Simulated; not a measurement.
# Equation of state of silver, simple cubic

Theory: DFT, revPBE, plane waves (420 eV) with PAW, scalar-relativistic. The PAW files were generated under PBE, with cores re-solved for the functional.

The cell is scaled uniformly from the relaxed one, with fractional coordinates and shape fixed. Energies are extrapolated to zero smearing, pressures are those at the given smearing. Magnetic state: spin not included.

| V (Å³/atom) | E − E₀ (meV/atom) | P (GPa) |
| --- | --- | --- |
| 19.029 | 71.4 | 10.34 |
| 19.894 | 28.2 | 5.89 |
| 20.759 | 6.1 | 2.50 |
| 21.623 | 0.0 | -0.08 |
| 22.488 | 6.1 | -2.03 |
| 23.353 | 21.4 | -3.50 |
| 24.218 | 43.5 | -4.60 |

Q: Fit a third-order Birch-Murnaghan equation.

A: V₀ = 21.58 Å³/atom, B₀ = 57 GPa, B₀′ = 5.9.

Time and hardware: 7 timed runs behind this (revPBE equation of state) needed 1.7 to 2.6 s of wall time each (median 1.9 s), on 2 threads (processor not recorded). The program was a development build.
